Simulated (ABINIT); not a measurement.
# CrN (P4/nmm) in ABINIT: Hubbard U by linear response with LDA+U

Aim: the Hubbard U by linear response of CrN with LDA+U.

All numbers are computed with ABINIT 10.8.3 (patched build); they aren't measurements. Logs are shortened: lines on timing, memory, paths and dates and some standing lists are left out, and cuts for length are marked. The log counts tension as positive stress, the text compression.

### 1 The structure

The structure is tetragonal, space group P4/nmm (No. 129). The conventional cell has a = 3.243 Å, b = 3.243 Å, c = 4.748 Å, α = 90.00°, β = 90.00°, γ = 90.00°. Cr (site symmetry -4m2) is surrounded by 4 N at 2.06 Å and 4 Cr at 2.29 Å. N (site symmetry 4mm) is surrounded by 4 Cr at 2.06 Å.

The cell was built by a generator and needn't be a form met in nature.

### 2 Hubbard U by linear response, LDA+U, collinear spin, antiferromagnetic start

Input file run.abi:

```
# Datasets
ndtset 2

# Pseudopotentials
pp_dirpath "./"
pseudos "Cr.LDA_PW-JTH.xml, N.LDA_PW-JTH.xml"

# Structure
structure "poscar:POSCAR"
natom 4

# Plane-wave basis
ecut 598.650497 eV
pawecutdg 44.0

# k points
kptopt 2
ngkpt 4 4 3
nshiftk 1
shiftk 0.0 0.0 0.0

# Exchange and correlation
ixc 7

# Bands and occupations
nband 25
occopt 3
tsmear 0.00183747

# Spin
nsppol 2
spinat
     0.0000000000     0.0000000000     3.0000000000
     0.0000000000     0.0000000000    -3.0000000000
     0.0000000000     0.0000000000     0.0000000000
     0.0000000000     0.0000000000     0.0000000000
nsym 1

# DFT+U
usepawu 1
lpawu 2 -1
upawu 0.0 0.0 eV
jpawu 0.0 0.0 eV
dmatpuopt 3

# SCF cycle
nstep 120
tolvrs 1.0e-9

# Output
prteig 0
prtebands 0
prtden 0
prtwf 0

# Linear response
irdwfk 1
macro_uj 1
pawujat 1
pawujv1 -0.1 eV
pawujv2 0.1 eV
```

Input file POSCAR:

```
CrN
1.0
    3.2425834300      0.0000000000      0.0000000000
    0.0000000000      3.2425834300      0.0000000000
    0.0000000000      0.0000000000      4.7477614200
Cr N
2 2
Direct
    0.0000000000      0.0000000000      0.0000000000  Cr
    0.5000000000      0.5000000000      0.0000000000  Cr
    0.5000000000      0.0000000000      0.2670000000  N
    0.0000000000      0.5000000000      0.7330000000  N
```

Input file gs.abi:

```
# Pseudopotentials
pp_dirpath "./"
pseudos "Cr.LDA_PW-JTH.xml, N.LDA_PW-JTH.xml"

# Structure
structure "poscar:POSCAR"
natom 4

# Plane-wave basis
ecut 598.650497 eV
pawecutdg 44.0

# k points
kptopt 2
ngkpt 4 4 3
nshiftk 1
shiftk 0.0 0.0 0.0

# Exchange and correlation
ixc 7

# Bands and occupations
nband 25
occopt 3
tsmear 0.00183747

# Spin
nsppol 2
spinat
     0.0000000000     0.0000000000     3.0000000000
     0.0000000000     0.0000000000    -3.0000000000
     0.0000000000     0.0000000000     0.0000000000
     0.0000000000     0.0000000000     0.0000000000
nsym 1

# DFT+U
usepawu 1
lpawu 2 -1
upawu 0.0 0.0 eV
jpawu 0.0 0.0 eV
dmatpuopt 3

# SCF cycle
nstep 120
tolvrs 1.0e-9

# Output
prteig 0
prtebands 0
prtden 0
```

Potentials or basis: JTH PAW LDA v2.0.

On the command line:

```bash
$ abinit gs.abi > log 2>&1
$ ln -s gso_WFK runi_DS1_WFK
$ ln -s gso_WFK runi_DS2_WFK
$ abinit run.abi > log 2>&1
$ lruj runo_DS1_LRUJ.nc runo_DS2_LRUJ.nc > lruj.log 2>&1
```

run.abo:

```text
.Version 10.8.3 of ABINIT
 DATASET    1 : space group P1 (#  1); Bravais aP (primitive triclinic)
================================================================================
 Values of the parameters that define the memory need for DATASET  1.
     intxc =       0    ionmov =       0      iscf =      17    lmnmax =      18
     lnmax =       6     mgfft =      40  mpssoang =       3    mqgrid =    3001
     natom =       4  nloc_mem =       2    nspden =       2   nspinor =       1
    nsppol =       2      nsym =       1    n1xccc =       1    ntypat =       2
    occopt =       3   xclevel =       1
       mpw =        1673          nfft =       29160          nkpt =          26
 PAW method is used; the additional fine FFT grid is defined by:
   mgfftf=        54    nfftf =     86400
================================================================================
================================================================================

 DATASET    2 : space group P1 (#  1); Bravais aP (primitive triclinic)
================================================================================
 Values of the parameters that define the memory need for DATASET  2.
     intxc =       0    ionmov =       0      iscf =      17    lmnmax =      18
     lnmax =       6     mgfft =      40  mpssoang =       3    mqgrid =    3001
     natom =       4  nloc_mem =       2    nspden =       2   nspinor =       1
    nsppol =       2      nsym =       1    n1xccc =       1    ntypat =       2
    occopt =       3   xclevel =       1
       mpw =        1673          nfft =       29160          nkpt =          26
 PAW method is used; the additional fine FFT grid is defined by:
   mgfftf=        54    nfftf =     86400
================================================================================
================================================================================

--------------------------------------------------------------------------------
------------- Echo of variables that govern the present computation ------------
--------------------------------------------------------------------------------
 -outvars: echo values of preprocessed input variables --------
            acell      1.0000000000E+00  1.0000000000E+00  1.0000000000E+00 Bohr
              amu      5.19961000E+01  1.40067400E+01
         atvshift1      -0.00367   -0.00367   -0.00367   -0.00367   -0.00367
                        -0.00367   -0.00367   -0.00367   -0.00367   -0.00367
                         0.00000    0.00000    0.00000    0.00000    0.00000
                         0.00000    0.00000    0.00000    0.00000    0.00000
                         0.00000    0.00000    0.00000    0.00000    0.00000
                         0.00000    0.00000    0.00000    0.00000    0.00000
                         0.00000    0.00000    0.00000    0.00000    0.00000
                         0.00000    0.00000    0.00000    0.00000    0.00000
         atvshift2       0.00367    0.00367    0.00367    0.00367    0.00367
                         0.00367    0.00367    0.00367    0.00367    0.00367
                         0.00000    0.00000    0.00000    0.00000    0.00000
                         0.00000    0.00000    0.00000    0.00000    0.00000
                         0.00000    0.00000    0.00000    0.00000    0.00000
                         0.00000    0.00000    0.00000    0.00000    0.00000
                         0.00000    0.00000    0.00000    0.00000    0.00000
                         0.00000    0.00000    0.00000    0.00000    0.00000
           diemix      4.50000000E-01
        dmatpuopt           3
             ecut      2.20000000E+01 Hartree
           irdwfk           1
              ixc           7
           jdtset        1    2
           kptopt           2
         kptrlatt        4    0    0      0    4    0      0    0    3
          kptrlen      2.45103785E+01
            lpawu           2      -1
         macro_uj        1
            natom           4
            nband          25
        natvshift        5
           ndtset           2
            ngfft          27      27      40
          ngfftdg          40      40      54
             nkpt          26
           nspden           2
           nsppol           2
            nstep         120
             nsym           1
           ntypat           2
           occopt           3
        pawecutdg      4.40000000E+01 Hartree
           pawujv1    -3.6749322176E-03 Hartree
           pawujv2     3.6749322176E-03 Hartree
[... 610 lines left out ...]
       0.500000000000      0.500000000000      0.000000000000
       0.500000000000      0.000000000000      0.267000000000
       0.000000000000      0.500000000000      0.733000000000
 rms dE/dt=  3.4584E-01; max dE/dt=  8.4712E-01; dE/dt below (all hartree)
    1       0.000000032773      0.000000290650      0.000000207519
    2      -0.000000184411      0.000000112471      0.000000041823
    3      -0.000000034350      0.000000155857      0.847123024301
    4       0.000000043044     -0.000000041789     -0.847122504077

 cartesian coordinates (angstrom) at end:
    1      0.00000000000000     0.00000000000000     0.00000000000000
    2      1.62129171500000     1.62129171500000     0.00000000000000
    3      1.62129171500000     0.00000000000000     1.26765229914000
    4      0.00000000000000     1.62129171500000     3.48010912086000

 cartesian forces (hartree/bohr) at end:
    1     -0.00000001118037    -0.00000002633216    -0.00000000168610
    2      0.00000002426325     0.00000000274601     0.00000001678214
    3     -0.00000000022620    -0.00000000433451    -0.09441883395610
    4     -0.00000001285668     0.00000002792066     0.09441881886005
 frms,max,avg= 3.8546324E-02 9.4418834E-02   5.832E-09 -2.110E-08 -2.144E-08 h/b

 cartesian forces (eV/Angstrom) at end:
    1     -0.00000057491768    -0.00000135405436    -0.00000008670257
    2      0.00000124766671     0.00000014120564     0.00000086297253
    3     -0.00000001163192    -0.00000022288952    -4.85521165401918
    4     -0.00000066111710     0.00000143573824     4.85521087774922
 frms,max,avg= 1.9821317E+00 4.8552117E+00   2.999E-07 -1.085E-06 -1.103E-06 e/A
 length scales=  1.000000000000  1.000000000000  1.000000000000 bohr
              =  0.529177210544  0.529177210544  0.529177210544 angstroms
 Fermi (or HOMO) energy (hartree) =   0.17587   Average Vxc (hartree)=  -0.41255
 Magnetization (Bohr magneton)=  7.19885918E-03
 Total spin up =  1.90035994E+01   Total spin down =  1.89964006E+01
 Eigenvalues (hartree) for nkpt=  26  k points, SPIN UP:
 kpt#   1, nband= 25, wtk=  0.02083, kpt=  0.0000  0.0000  0.0000 (reduced coord)
  -2.45138   -2.43269   -1.42216   -1.42216   -1.40926   -1.39183   -1.38273   -1.38273
  -0.35246   -0.30903   -0.01366    0.00561    0.02926    0.02926    0.05396    0.10209
   0.10209    0.19216    0.21348    0.23803    0.25237    0.25237    0.26179    0.29740
   0.30749
      occupation numbers for kpt#   1
   1.00000    1.00000    1.00000    1.00000    1.00000    1.00000    1.00000    1.00000
   1.00000    1.00000    1.00000    1.00000    1.00000    1.00000    1.00000    1.00000
   1.00000    0.00014    0.00000    0.00000    0.00000    0.00000    0.00000    0.00000
   0.00000
 prteigrs : prtvol=0 or 1, do not print more k-points.

 Eigenvalues (hartree) for nkpt=  26  k points, SPIN DOWN:
 kpt#   1, nband= 25, wtk=  0.02083, kpt=  0.0000  0.0000  0.0000 (reduced coord)
  -2.44956   -2.43425   -1.42147   -1.42147   -1.40682   -1.39397   -1.38321   -1.38321
  -0.35245   -0.30902   -0.01360    0.00565    0.02930    0.02930    0.05405    0.10210
   0.10210    0.19224    0.21367    0.23807    0.25247    0.25247    0.26189    0.29743
   0.30754
      occupation numbers for kpt#   1
   1.00000    1.00000    1.00000    1.00000    1.00000    1.00000    1.00000    1.00000
   1.00000    1.00000    1.00000    1.00000    1.00000    1.00000    1.00000    1.00000
   1.00000    0.00014    0.00000    0.00000    0.00000    0.00000    0.00000    0.00000
   0.00000
 prteigrs : prtvol=0 or 1, do not print more k-points.

--- !EnergyTerms
iteration_state     : {dtset: 2, }
comment             : Components of total free energy in Hartree
kinetic             :  4.24723567631442E+01
hartree             :  6.89946780537920E+01
xc                  : -1.47341030542008E+01
Ewald energy        : -1.06922546276814E+02
psp_core            :  6.69086380374765E+00
local_psp           : -1.82193359740900E+02
PAW spherical_terms : -9.34275321499464E+00
internal            : -1.95034863666225E+02
'-kT*entropy'       : -1.57417834691311E-03
total_energy        : -1.95036437844572E+02
total_energy_eV     : -5.30721184222891E+03
...

--- !EnergyTermsDC
iteration_state     : {dtset: 2, }
comment             : '"Double-counting" decomposition of free energy'
band_energy         : -2.64363690451384E+01
Ewald energy        : -1.06922546276814E+02
psp_core            :  6.69086380374765E+00
xc_dc               : -6.51014577750674E+01
PAW spherical_terms : -3.25154982811300E+00
internal            : -1.95021059121385E+02
'-kT*entropy'       : -1.57417834691311E-03
total_energy_dc     : -1.95022633299732E+02
total_energy_dc_eV  : -5.30683620142732E+03
...

--- !EnergyTermsWithPAWCore
iteration_state     : {dtset: 2, }
comment             : 'Components of total free energy, including PAW core contributions'
Total energy        : -2.20643695897852E+03
Total energy DC     : -2.20642315443368E+03
Total energy (eV)   : -6.00402083181723E+04
Total energy DC (eV): -6.00398326773707E+04
...

 Cartesian components of stress tensor (hartree/bohr^3)
  sigma(1 1)=  4.56935550E-04  sigma(3 2)=  4.81193143E-11
  sigma(2 2)=  4.56935406E-04  sigma(3 1)=  1.89090976E-11
  sigma(3 3)=  1.47912465E-03  sigma(2 1)= -1.64805547E-10

-Cartesian components of stress tensor (GPa)         [Pressure= -2.3468E+01 GPa]
- sigma(1 1)=  1.34435080E+01  sigma(3 2)=  1.41571910E-06
- sigma(2 2)=  1.34435038E+01  sigma(3 1)=  5.56324860E-07
- sigma(3 3)=  4.35173497E+01  sigma(2 1)= -4.84874660E-06

== END DATASET(S) ==============================================================
================================================================================

 -outvars: echo values of variables after computation  --------
            acell      1.0000000000E+00  1.0000000000E+00  1.0000000000E+00 Bohr
           etotal1    -1.9505031717E+02
           etotal2    -1.9502263330E+02
            fcart1    -1.0870765626E-08  2.9200226422E-09  3.8647600740E-07
                       1.4368386628E-08 -1.7787571920E-08  3.5903608819E-07
                      -6.0424189224E-09  8.6645997759E-09 -9.4823496579E-02
                       2.5447979206E-09  6.2029495015E-09  9.4822751067E-02
            fcart2    -1.1180368779E-08 -2.6332164904E-08 -1.6860964730E-09
                       2.4263254400E-08  2.7460124235E-09  1.6782143778E-08
                      -2.2620488501E-10 -4.3345110230E-09 -9.4418833956E-02
                      -1.2856680736E-08  2.7920663503E-08  9.4418818860E-02
            rprim      6.1275946231E+00  0.0000000000E+00  0.0000000000E+00
                       0.0000000000E+00  6.1275946231E+00  0.0000000000E+00
                       0.0000000000E+00  0.0000000000E+00  8.9719687950E+00
           strten1     4.7472477396E-04  4.7472462729E-04  1.4855752816E-03
                       5.8753915453E-11  1.9136262228E-11  1.8335307904E-10
           strten2     4.5693554990E-04  4.5693540575E-04  1.4791246518E-03
                       4.8119314314E-11  1.8909097639E-11 -1.6480554700E-10
           xangst      0.0000000000E+00  0.0000000000E+00  0.0000000000E+00
                       1.6212917150E+00  1.6212917150E+00  0.0000000000E+00
                       1.6212917150E+00  0.0000000000E+00  1.2676522991E+00
                       0.0000000000E+00  1.6212917150E+00  3.4801091209E+00
             xred      0.0000000000E+00  0.0000000000E+00  0.0000000000E+00
                       5.0000000000E-01  5.0000000000E-01  0.0000000000E+00
                       5.0000000000E-01  0.0000000000E+00  2.6700000000E-01
                       0.0000000000E+00  5.0000000000E-01  7.3300000000E-01
 Calculation completed.
```

Wall time 5.8 min (1 thread of Intel Xeon 6975P-C (Granite Rapids), shared host); peak memory 0.15 GiB.

What came out:

- Free energy: -5307.2123 eV
- Largest force: 4.866 eV/Å
- Band gap on the k mesh: none (metal or under the smearing width)
- Net moment: 0.00 μB per cell
- Site moments: Cr +0.20, -0.20; N +0.00 μB
- Hubbard U from linear response: 8.31 eV

Forces in eV/Å, atoms in the order of the input:
```
Cr   0.000  0.000  0.000
Cr   0.000  0.000  0.000
N    0.000  0.000 -4.866
N    0.000  0.000  4.866
```

Eigenvalues of the final occupation matrices:
| site | spin | trace | eigenvalues |
| --- | --- | --- | --- |
| atom 1 | 1 | 1.98 | 0.30 0.37 0.37 0.40 0.53 |
| atom 1 | 2 | 1.79 | 0.28 0.30 0.35 0.35 0.51 |
| atom 2 | 1 | 1.79 | 0.28 0.30 0.35 0.35 0.51 |
| atom 2 | 2 | 1.98 | 0.30 0.37 0.37 0.40 0.53 |

Caveat: the k mesh is coarse (spacing up to 0.48 Å⁻¹), so the values aren't converged; the shifted atom has its images in every cell, so this scalar value isn't converged in cell size and belongs to these projectors alone; the cutoff is too short for stress, so the log's stress isn't used; forces of over 1 eV/Å show positions far from the minimum, so gaps and moduli don't describe the material at rest.
